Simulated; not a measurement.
Runs of the program on TiAs. Symmetry: F-43m, No. 216, cubic system. Conventional cell: a = 5.763 Å, b = 5.763 Å, c = 5.763 Å, α = 90.00°, β = 90.00°, γ = 90.00°. Around Ti (site symmetry -43m) lie 4 As at 2.50 Å. As (site symmetry -43m) is surrounded by 4 Ti at 2.50 Å. The cell was built by a generator and needn't be a form met in nature.

```csv
task,level,spin,cell,points for each segment of the path,gap on the mesh (eV),pressure (GPa),relaxed volume (Å³/atom)
relaxation of cell and atoms,r2SCAN+D3(BJ),off,relaxed,-,none,0.0,(a)
band structure,r2SCAN,off,as given,14,none,-1.0,-
relaxation of cell and atoms,r2SCAN+D3(BJ)-ATM,off,relaxed,-,none,0.0,23.33
band structure,r2SCAN,"SOC, no magnetisation",as given,14,none,-1.1,-
relaxation of cell and atoms,r2SCAN,off,relaxed,-,none,0.0,(b)
```

Alike in all rows: potentials or basis built-in PAW; k mesh 8 × 8 × 8; cutoff (eV) 500; smearing fermi-dirac 0.05 eV.

Task: Estimate the missing entries.

Result: (a) 23.23; (b) 23.61.

Caveats: the PAW data sets come from PBE, with cores solved anew for the run's functional, which leaves a small shift of forces and pressure; the plane-wave basis is chosen anew once the cell has moved, so the energies of steps on either side of that aren't comparable (some runs); pairwise dispersion overbinds metals, which lowers pressure and volume (some runs); the dispersion damping was fitted for another functional or another form of the correction (some runs).

A k mesh can miss the band edges, and rows without SOC leave out spin-orbit coupling on As.

A gap of «none» marks a metal or a gap under the smearing width.

Time and hardware: 5 timed runs behind this (inputs of 2 atoms) took 13 to 47 s of wall time each (median 16 s), on 2 threads of Arm Neoverse V1. For example: r2SCAN band structure, 13 s; r2SCAN cell relaxation, 15 s; r2SCAN+D3(BJ) cell relaxation, 17 s; r2SCAN band structure with spin-orbit coupling, 47 s. Each time covers all that its run computed. The hosts were shared, and the program was a development build.
